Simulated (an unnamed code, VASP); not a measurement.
**TiO: VASP beside the unnamed code**

```
Ti O
1.0
     3.00939    0.00000    0.00000
     0.00000    3.00939    0.00000
     0.00000    0.00000    3.68042
Ti O
1 1
Direct
  0.00000 0.00000 0.00000
  0.00000 0.00000 0.50000
```

The cell was built by a generator and needn't be a form met in nature.

Alike in both runs: task relaxation of cell and atoms; functional PBEsol; k mesh 9 × 9 × 7; occupations fermi-dirac, width 0.05 eV; no spin polarisation.

|  | VASP | unnamed code |
| --- | --- | --- |
| version | VASP 6.6.1 | unnamed code |
| potentials or method | VASP PAW PBE potentials, release 64 (Ti_sv, O) | unnamed-code PAW |
| plane-wave cutoff (eV) | 600 | 420 |
| valence electrons in the cell | 18 | 18 |

VASP gave:

- gap on the k mesh at the Fermi level, each at its own relaxed structure (eV): none
- relaxed volume (Å³/atom): 15.85
- relaxed cell length with the largest relative difference (Å): 2.944
- energy change over the relaxation (meV/atom): -7

Question: Estimate the unnamed code's values.

Answer: gap on the k mesh at the Fermi level, each at its own relaxed structure (eV): none; relaxed volume (Å³/atom): 15.90; relaxed cell length with the largest relative difference (Å): 2.950; energy change over the relaxation (meV/atom): -7.

A gap of «none» marks a metal or a gap that the smearing closes.

Caveats: semilocal functionals often make such compounds metallic where correlation or magnetic order opens a gap, which also shifts bond lengths; the PAW data sets were made with another functional, which shifts forces and pressure a little (VASP); the plane-wave basis is chosen anew once the cell has moved, so the energies of steps on either side of that aren't comparable (unnamed code); the pressure holds a Pulay correction of +0.4 GPa for the finite cutoff (unnamed code); the PAW data sets come from PBE, with cores solved anew for the run's functional, which leaves a small shift of forces and pressure (unnamed code).

How long it took:

- unnamed code: 7.2 s of wall time on 2 threads of an Arm Neoverse V2, started by `dft run input.yaml --threads 2 --pin off --max-ram 5632MiB --backend cpu --events-out ev --progress --plain --runs-dir out`.

Each run was timed once on a shared host, so it is rough. The unnamed code's time covers its whole relaxation, of 7 steps. The unnamed code was a development build. These times show the scale of the cost.
